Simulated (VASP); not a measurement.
# CdSe (P6_3mc) in VASP: a series of runs, part 2 of 2

VASP 6.6.1. The steps go on from the part before.

### 4 Single point, LDA

The input, INCAR:

```
PREC     = Accurate       # precision mode
ENCUT    = 500            # plane-wave cutoff, eV
EDIFF    = 1E-6           # SCF threshold, eV
ISMEAR   = 0              # smearing method
SIGMA    = 0.02           # smearing width, eV
LREAL    = F              # projectors in reciprocal space
LASPH    = T              # aspherical terms in the spheres
NELM     = 120            # most SCF steps
ALGO     = Normal         # electronic algorithm
ISIF     = 2              # what is computed and relaxed
LWAVE    = F              # write WAVECAR
LCHARG   = F              # write CHGCAR
NBANDS   = 26             # bands
GGA_COMPAT= F
```

The input, KPOINTS:

```
regular mesh
0
Gamma
  5 5 3
```

The input, POSCAR:

```
CdSe
1.0
    4.3286666667      0.0000000000      0.0000000000
   -2.1643333333      3.7487353016      0.0000000000
    0.0000000000      0.0000000000      6.9273277488
Cd Se
2 2
Direct
    0.3333333333      0.6666666667      0.0000000000
    0.6666666667      0.3333333333      0.5000000000
    0.3333333333      0.6666666667      0.3850000000
    0.6666666667      0.3333333333      0.8850000000
```

Potentials or basis: VASP PAW LDA potentials, release 64 (Cd, Se).

The run is started by

```
cat potpaw_LDA.64/Cd/POTCAR potpaw_LDA.64/Se/POTCAR > POTCAR
mpirun -np 1 vasp_std > vasp.out
```

OUTCAR:

```text
PREC = Accurate
   ENCUT = 500
   EDIFF = 1E-6
   ISMEAR = 0
   LREAL = F
   LASPH = T
   NELM = 120
   ISIF = 2

 ion  position               nearest neighbor table
   1  0.333  0.667  0.000-   4 2.62   4 2.62   4 2.62   3 2.67
   2  0.667  0.333  0.500-   3 2.62   3 2.62   3 2.62   4 2.67
   3  0.333  0.667  0.385-   2 2.62   2 2.62   2 2.62   1 2.67
   4  0.667  0.333  0.885-   1 2.62   1 2.62   1 2.62   2 2.67

  LATTYP: Found a hexagonal cell.
 ALAT       =     4.3286666667
 C/A-ratio  =     1.6003375363

  Lattice vectors:

 A1 = (   4.3286666667,   0.0000000000,   0.0000000000)
 A2 = (  -2.1643333333,   3.7487353016,   0.0000000000)
 A3 = (   0.0000000000,   0.0000000000,   6.9273277488)

Analysis of symmetry for initial positions (statically):
=====================================================================
 Subroutine PRICEL returns:
 Original cell was already a primitive cell.

 Routine SETGRP: Setting up the symmetry group for a
 hexagonal supercell.

 Subroutine GETGRP returns: Found 12 space group operations
 (whereof  6 operations were pure point group operations)
 out of a pool of 24 trial point group operations.

The static configuration has the point symmetry C_3v.
 The point group associated with its full space group is C_6v.

Analysis of symmetry for dynamics (positions and initial velocities):
=====================================================================
 Subroutine PRICEL returns:
 Original cell was already a primitive cell.

 Routine SETGRP: Setting up the symmetry group for a
 hexagonal supercell.

 Subroutine GETGRP returns: Found 12 space group operations
[... 105 lines left out ...]
   NUPDOWN=      -1.0000    fix difference up-down
   EMIN   =  10.00;   EMAX   =-10.00  energy-range for DOS
   EFERMI =   0.00;   METHOD = LEGACY
   ISMEAR =     0;   SIGMA  =   0.02  broadening in eV -4-tet -1-fermi 0-gaus
   EFERMI_NEDOS =   21; number of points for ismear=-14 and -15
   IALGO  =     38    algorithm
   IMIX   =      4    mixing-type and parameters
     AMIX     =   0.40;   BMIX     =  1.00
     AMIX_MAG =   1.60;   BMIX_MAG =  1.00
  volume/ion in A,a.u.               =      28.10       189.64
  Fermi-wavevector in a.u.,A,eV,Ry     =   1.120059  2.116604 17.068937  1.254531
  Thomas-Fermi vector in A             =   2.256702
   LORBIT       =      0    0 simple, 1 ext, 2 COOP (PROOUT), +10 PAW based schemes
   GGA     = CA    functional components
   LHFCALC =     F    Hartree Fock is set to
   AEXX    =    0.0000 exact exchange contribution
   IVDW    =     0    specifies the selected vdW correction
   LEPSILON=     F    determine dielectric tensor
   LRPA    =     F    only Hartree local field effects (RPA)
 non-spin polarized calculation
 Gauss-broadening in eV      SIGMA  =   0.02
  energy-cutoff  :      500.00
  volume of cell :      112.41
 maximum number of plane-waves:      2872
 NGX is ok and might be reduce to    32

 number of electron      35.9999988 magnetization

 Free energy of the ion-electron system (eV)
  ---------------------------------------------------
  ext. energy  EPLUGINS =         0.00000000
  ---------------------------------------------------
  free energy    TOTEN  =       -13.47598686 eV

  energy without entropy =      -13.47598686  energy(sigma->0) =      -13.47598686

 E-fermi :   0.9203     XC(G=0):  -9.2859

 val. band max:        0.8381994058   @ k =   0.0000   0.0000   0.0000
 cond. band min:       1.2550325541   @ k =   0.0000   0.0000   0.0000
 fundamental gap:      0.4168331483
 Fermi energy:         0.9203157588

 k-point     1 :       0.0000    0.0000    0.0000
  band No.  band energies     occupation
      1     -11.8269      2.00000
      2     -11.4346      2.00000
      3      -7.1331      2.00000
      4      -7.1331      2.00000
      5      -7.0928      2.00000
      6      -7.0732      2.00000
[... 279 lines left out ...]
     25       8.7901      0.00000
     26       9.2564      0.00000

------------------------ aborting loop because EDIFF is reached ----------------------------------------

  FORCE on cell =-STRESS in cart. coord.  units (eV):
  Direction    XX          YY          ZZ          XY          YZ          ZX
  --------------------------------------------------------------------------------------
  -------------------------------------------------------------------------------------
  Total       -0.9892684     -0.9892684     -1.0767497     -0.0000000     -0.0000000      0.0000000
  in kB      -14.1000306    -14.1000306    -15.3469010     -0.0000000     -0.0000000      0.0000000
  external PRESSURE =     -14.5156541 kB  Pullay stress =       0.0000000 kB

 VOLUME and BASIS-vectors are now :
 -----------------------------------------------------------------------------
  energy-cutoff  :      500.00
  volume of cell :      112.41
      direct lattice vectors                 reciprocal lattice vectors
     4.328666667  0.000000000  0.000000000     0.231018019  0.133378316  0.000000000
    -2.164333333  3.748735302  0.000000000     0.000000000  0.266756631  0.000000000
     0.000000000  0.000000000  6.927327749     0.000000000  0.000000000  0.144355809

 POSITION                                       TOTAL-FORCE (eV/Angst)
 -----------------------------------------------------------------------------------
     -0.00000      2.49916      0.00000         0.000000      0.000000      0.156560
      2.16433      1.24958      3.46366        -0.000000      0.000000      0.156560
     -0.00000      2.49916      2.66702         0.000000     -0.000000     -0.156560
      2.16433      1.24958      6.13069        -0.000000      0.000000     -0.156560
 -----------------------------------------------------------------------------------
    total drift:                               -0.000000      0.000000     -0.000325

  FREE ENERGIE OF THE ION-ELECTRON SYSTEM (eV)
  ---------------------------------------------------
  free  energy   TOTEN  =       -13.4759868584 eV

  energy  without entropy=      -13.4759868583  energy(sigma->0) =      -13.47598686
```

It took 37 s on 1 thread of Intel Xeon 8481C, shared host; peak memory 0.19 GiB.

Results:

```
Free energy            : -13.4760 eV
Pressure               : -1.5 GPa
Largest force          : 0.157 eV/Å
Band gap on the k mesh : 0.42 eV
```

Forces on the atoms (eV/Å):
```
Cd   0.000  0.000  0.157
Cd   0.000  0.000  0.157
Se   0.000  0.000 -0.157
Se   0.000  0.000 -0.157
```

Levels at points of the mesh, in eV from the valence-band top:
```
           k point  band 14  band 15  band 16  band 17  band 18  band 19  band 20  band 21  band 22  band 23
(0.00, 0.00, 0.00)    -0.83    -0.83    -0.04    -0.04     0.00     0.42     1.79     5.62     5.62     6.15
```

Caveat: semilocal functionals underestimate gaps, and a narrow one can read as zero.

### 5 Summary

```csv
cell,gap on the mesh (eV),pressure (GPa),largest force (eV/Å)
"a = 4.214, b = 4.214, c = 7.309 Å, angles 90.0, 90.0, 120.0°, 4 atoms",0.44,-0.6,0.52
"a = 4.357, b = 4.357, c = 6.836 Å, angles 90.0, 90.0, 120.0°, 4 atoms",0.39,-1.5,0.03
"a = 4.329, b = 4.329, c = 6.927 Å, angles 90.0, 90.0, 120.0°, 4 atoms",0.42,-1.5,0.16
```

Alike in all rows: task single point; level LDA; potentials or basis VASP PAW LDA potentials, release 64 (Cd, Se); no spin polarisation; k mesh 5 × 5 × 3; cutoff (eV) 500; smearing gaussian 0.02 eV.

Caveats: semilocal functionals underestimate gaps, and a narrow one can read as zero; the stress differs along the axes, from -5 to 1 GPa (at least some runs).

Absolute energies hang on the potentials; compare differences alone.

### 6 Comparison with measurements

Step 2. Measured gap of CdSe: 1.841 eV (2 K; a printed reference work, data compilation). This calculation gives 0.44 eV (-1.40 eV). So large a miss can be the level of theory's own, or it may mean another phase, state or a wrong row. Spin-orbit coupling on Cd, Se is left out. The value is that of LDA, without temperature or zero-point motion. Semilocal functionals fall short of measured gaps as a rule.
